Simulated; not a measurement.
Notes on SrGeO3

```yaml
crystal:
  lattice:
    - [3.83246, 0.00000, 0.00000]
    - [0.00000, 3.83246, 0.00000]
    - [0.00000, 0.00000, 3.83246]
  atoms:
    - { symbol: O, position: [0.50000, 0.00000, 0.00000] }
    - { symbol: O, position: [0.00000, 0.50000, 0.00000] }
    - { symbol: O, position: [0.00000, 0.00000, 0.50000] }
    - { symbol: Ge, position: [0.00000, 0.00000, 0.00000] }
    - { symbol: Sr, position: [0.50000, 0.50000, 0.50000] }
```

Single point with r2SCAN, no spin polarisation. Cutoff 500 eV, PAW datasets, 7×7×7 Γ-centred k mesh, fermi-dirac filling (width 0.0679 eV).

Question: Which element gives electrons and which takes them?

Answer: Bader charges in e: Sr +1.62, Ge +2.55, O -1.39. In the mean Ge gives up most and O takes most.

Question: What is the formation energy?

Answer: -2.44 eV an atom against the elements' usual phases (free molecules for gases, crystals otherwise, with no correction for O₂ or N₂), so it is bound against them; other compounds may still compete. Relaxing would lower it.

Question: Metal or insulator? Give the gap.

Answer: The gap is 0.65 eV, indirect (the least direct gap found is 1.40 eV).

Question: Are the atoms at rest?

Answer: The forces vanish by the symmetry of the sites.

Question: Is the cell too large or too small?

Answer: The pressure is -4.2 GPa (compression positive), so with the atoms held at these fractions the cell would first shrink.

Question: Describe some of the short contacts.

Answer: O–Ge at 1.92 Å: least valence density 0.70 e/Å³ and ELF 0.35 there. Sr–O at 2.71 Å: least valence density 0.16 e/Å³ and ELF 0.06 there, a closed-shell (ionic or weak) contact. These are pseudo-fields; inside the PAW spheres they differ from the all-electron ones.

Origin: a known structure type with other elements, at an estimated volume, so it need not be a known compound.

The run behind this (5 atoms in its input) needed 33 s of wall time on one thread (processor not recorded). The program was a development build.
